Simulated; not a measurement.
Crystal: SnS.

```xyz
2
Lattice="2.2852 -2.7595 0.0000 2.2852 2.7595 0.0000 0.0000 0.0000 3.6138" Properties=species:S:1:pos:R:3 pbc="T T T"
Sn    0.0000    0.0000    0.0000
S     2.2852    0.0000    1.8069
```

The cell was built by a generator and needn't be a form met in nature.

Base run:

* Program: an electronic-structure code
* Functional: revPBE
* Potentials or basis: built-in PAW
* Cutoff: 420 eV (not typed: the program's choice for these potentials)
* k mesh: 8 × 8 × 7
* Occupations: fermi-dirac, width 0.05 eV
* Spin: no spin polarisation

Its results: band gap on the k mesh none (metal or under the smearing width); pressure 1.7 GPa.

Problem. The run is repeated on the same cell with these changes: functional from revPBE to PBE; occupations from fermi-dirac, width 0.05 eV to gaussian, width 0.012 eV. What comes out?

Solution. Band gap on the k mesh none (metal or under the smearing width); pressure 0.4 GPa.

Caveats: spin-orbit coupling is left out, which moves the levels of the heavy elements (some runs); the PAW data sets come from PBE, with cores solved anew for the run's functional, which leaves a small shift of forces and pressure (some runs).

Wall times with 2 atoms in the input: PBE single point, 1.7 s; revPBE band structure, 2.6 s. They ran on 2 threads of Arm Neoverse V2. The times give a sense of scale, and aren't a controlled comparison. The hosts were shared, so the times are rough. The program was a development build.
